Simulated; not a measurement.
The calculation used DFT PBE, scalar-relativistic, plane waves, PAW. All cells share a 420 eV cutoff and Γ-centred k meshes spaced about 0.3 Å⁻¹ or finer (0.25 for metals, 2π included). No spin polarisation in the final relaxations.

All energies are static (0 K, no zero-point motion). All come from trial cells, and lower structures may exist.

Question: These unrelaxed guesses for SiSn5 are each relaxed within their symmetry. Order them by the energy at which they end, lowest first.
A.

```cif
data_structure
_symmetry_space_group_name_H-M 'P-62m'
_symmetry_Int_Tables_number 189
_cell_length_a 6.2021
_cell_length_b 6.2021
_cell_length_c 5.6998
_cell_angle_alpha 90.000
_cell_angle_beta 90.000
_cell_angle_gamma 120.000
_cell_volume 189.88
loop_
_atom_site_label
_atom_site_type_symbol
_atom_site_symmetry_multiplicity
_atom_site_Wyckoff_symbol
_atom_site_fract_x
_atom_site_fract_y
_atom_site_fract_z
_atom_site_occupancy
Si1 Si 1 b 0.00000 0.00000 0.50000 1
Sn1 Sn 2 d 0.66667 0.33333 0.50000 1
Sn2 Sn 3 f 0.31656 0.00000 0.00000 1
```

B.

```cif
data_structure
_symmetry_space_group_name_H-M 'R32:H'
_symmetry_Int_Tables_number 155
_cell_length_a 6.1353
_cell_length_b 6.1353
_cell_length_c 16.1998
_cell_angle_alpha 90.000
_cell_angle_beta 90.000
_cell_angle_gamma 120.000
_cell_volume 528.09
loop_
_atom_site_label
_atom_site_type_symbol
_atom_site_symmetry_multiplicity
_atom_site_Wyckoff_symbol
_atom_site_fract_x
_atom_site_fract_y
_atom_site_fract_z
_atom_site_occupancy
Si1 Si 3 b 0.33333 0.66667 0.16667 1
Sn1 Sn 6 c 0.00000 0.00000 0.15144 1
Sn2 Sn 9 d 0.60535 0.00000 0.00000 1
```

C.

```cif
data_structure
_symmetry_space_group_name_H-M 'P6/mmm'
_symmetry_Int_Tables_number 191
_cell_length_a 5.4000
_cell_length_b 5.4000
_cell_length_c 5.8700
_cell_angle_alpha 90.000
_cell_angle_beta 90.000
_cell_angle_gamma 120.000
_cell_volume 148.24
loop_
_atom_site_label
_atom_site_type_symbol
_atom_site_symmetry_multiplicity
_atom_site_Wyckoff_symbol
_atom_site_fract_x
_atom_site_fract_y
_atom_site_fract_z
_atom_site_occupancy
Si1 Si 1 a 0.00000 0.00000 0.00000 1
Sn1 Sn 2 c 0.33333 0.66667 0.00000 1
Sn2 Sn 2 d 0.33333 0.66667 0.50000 1
Sn3 Sn 1 b 0.00000 0.00000 0.50000 1
```

D.

```cif
data_structure
_symmetry_space_group_name_H-M 'P-3m1'
_symmetry_Int_Tables_number 164
_cell_length_a 4.5000
_cell_length_b 4.5000
_cell_length_c 22.0000
_cell_angle_alpha 90.000
_cell_angle_beta 90.000
_cell_angle_gamma 120.000
_cell_volume 385.81
loop_
_atom_site_label
_atom_site_type_symbol
_atom_site_symmetry_multiplicity
_atom_site_Wyckoff_symbol
_atom_site_fract_x
_atom_site_fract_y
_atom_site_fract_z
_atom_site_occupancy
Si1 Si 2 d 0.33333 0.66667 0.02083 1
Sn1 Sn 2 d 0.33333 0.66667 0.14583 1
Sn2 Sn 2 c 0.00000 0.00000 0.81250 1
Sn3 Sn 2 c 0.00000 0.00000 0.68750 1
Sn4 Sn 2 d 0.66667 0.33333 0.35417 1
Sn5 Sn 2 d 0.66667 0.33333 0.47917 1
```

Answer: D (ends in P-3m1, 0 meV/atom), C (ends in P6/mmm, 57 meV/atom), A (ends in P-62m, 109 meV/atom), B (ends in R32, 124 meV/atom). Even the lowest end lies +0.12 eV/atom against the elements.

For metals, differences of a few meV/atom aren't resolved. With atoms moved at random, P6/mmm went lower on a coarse mesh, which no converged run confirmed; P-3m1 came back. Without a clear test, and held by symmetry: P-62m and R32.

Some types were kept out of the candidates beforehand, so the set may lack a known form.

Time and hardware: 8 of the runs behind this (PBE cell relaxation; inputs of 6 to 12 atoms) needed 4.1 s to 2.1 min of wall time each (median 13 s), on one thread of AMD EPYC 9R45 (Zen 5). Launch command: `dft run input.yaml --threads 1 --pin off --max-ram 2560MiB --backend cpu --events-out ev --progress --plain --runs-dir out`. The hosts were shared, so the times are rough. The program was a development build.
